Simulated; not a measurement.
The cell is AlP, 4H polytype; cell and atoms were relaxed with r2SCAN. The symmetry is P6_3mc (No. 186, hexagonal); conventional cell a = 3.870 Å, c = 12.676 Å, 20.55 Å³ an atom. Around Al lie 4 P at 2.37 Å; around Al lie 4 P at 2.37–2.38 Å; around P lie 4 Al at 2.37 Å; around P lie 4 Al at 2.37–2.38 Å.

```cif
data_structure
_symmetry_space_group_name_H-M 'P 1'
_symmetry_Int_Tables_number 1
_cell_length_a 3.8701
_cell_length_b 3.8701
_cell_length_c 12.6757
_cell_angle_alpha 90.000
_cell_angle_beta 90.000
_cell_angle_gamma 120.000
_cell_volume 164.42
loop_
_atom_site_label
_atom_site_type_symbol
_atom_site_fract_x
_atom_site_fract_y
_atom_site_fract_z
_atom_site_occupancy
Al1 Al 0.00000 0.00000 0.00003 1
Al2 Al 0.33333 0.66667 0.25003 1
Al3 Al 0.00000 0.00000 0.50003 1
Al4 Al 0.66667 0.33333 0.75003 1
P1 P 0.00000 0.00000 0.18716 1
P2 P 0.33333 0.66667 0.43779 1
P3 P 0.00000 0.00000 0.68716 1
P4 P 0.66667 0.33333 0.93779 1
```

3 runs of the program on this cell differ in the functional (and in the settings that go with it). Levels are in eV from each run's valence top; v1 is the last filled band, c1 the first empty one.

Run A, mean stress -0.1 GPa (compression positive):

| point | v2 | v1 | c1 | c2 |
| --- | --- | --- | --- | --- |
| Γ | 0.00 | 0.00 | 3.42 | 3.96 |
| M | -1.19 | -0.88 | 2.61 | 2.62 |
| K | -1.98 | -1.29 | 4.01 | 4.03 |
| A | -0.16 | -0.16 | 3.60 | 3.60 |
| L | -1.17 | -1.17 | 2.86 | 2.86 |
| H | -1.77 | -1.77 | 3.36 | 3.36 |

Run B, mean stress 0.0 GPa (compression positive):

| point | v2 | v1 | c1 | c2 |
| --- | --- | --- | --- | --- |
| Γ | 0.00 | 0.00 | 3.09 | 3.61 |
| M | -1.13 | -0.84 | 2.25 | 2.26 |
| K | -1.89 | -1.23 | 3.61 | 3.61 |
| A | -0.16 | -0.16 | 3.26 | 3.26 |
| L | -1.11 | -1.11 | 2.49 | 2.49 |
| H | -1.68 | -1.68 | 2.96 | 2.96 |

Run C, mean stress -0.3 GPa (compression positive):

| point | v2 | v1 | c1 | c2 |
| --- | --- | --- | --- | --- |
| Γ | 0.00 | 0.00 | 4.10 | 4.65 |
| M | -1.20 | -0.89 | 3.29 | 3.30 |
| K | -2.01 | -1.31 | 4.70 | 4.73 |
| A | -0.17 | -0.17 | 4.29 | 4.29 |
| L | -1.19 | -1.19 | 3.55 | 3.55 |
| H | -1.79 | -1.79 | 4.05 | 4.05 |

Question: Match the runs to r2SCAN, HSE06, PBE0.

Answer: A is HSE06, B is r2SCAN, C is PBE0. In order of the gap: r2SCAN 2.23, HSE06 2.60, PBE0 3.28 eV.

No spin polarisation. The prototype was imposed, so other structures may be more stable.

The program warns that its thresholds are loose for a hybrid's stress.

The meshes of the hybrids are coarse, so their gaps aren't converged to the digits shown.

Wall-clock times with 8 atoms in the input: PBE band structure, 10 s on 2 threads; r2SCAN single point, 12 s on 2 threads; PBE0 single point, 31 s on one NVIDIA H100 GPU, with 2 threads; r2SCAN relaxation, 34 s on 2 threads; PBE relaxation, 35 s on 2 threads; HSE06 single point, 39 s on one NVIDIA H100 GPU, with 2 threads. They ran on 2 threads of AMD EPYC 7R13 (Zen 3), plus one NVIDIA H100 GPU for 2 of the runs. The times give a sense of scale, and aren't a controlled comparison. The hosts were shared, and the program was a development build.
